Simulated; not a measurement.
A crystal in the fcc structure was computed with r²SCAN (all-electron LAPW, point nucleus), no spin polarisation, no spin–orbit coupling, Fermi–Dirac smearing of 0.1 eV, k-spacing 0.18 to 0.19 Å⁻¹. It has a₀ = 3.577 Å and B₀ = 162 GPa.

Which is it?
A. Re
B. Be
C. Cd
D. Lu
E. Cu

E. The five: Cu 3.577 Å, 162 GPa; Be 3.162 Å, 120 GPa; Re 3.893 Å, 386 GPa; Cd 4.429 Å, 53 GPa; Lu 4.888 Å, 41 GPa.

Model structures, not the usual forms at ambient conditions (metastable or hypothetical): Be, Re, Cd, Lu. The k-mesh is modest, so these values aren't fully converged in k.
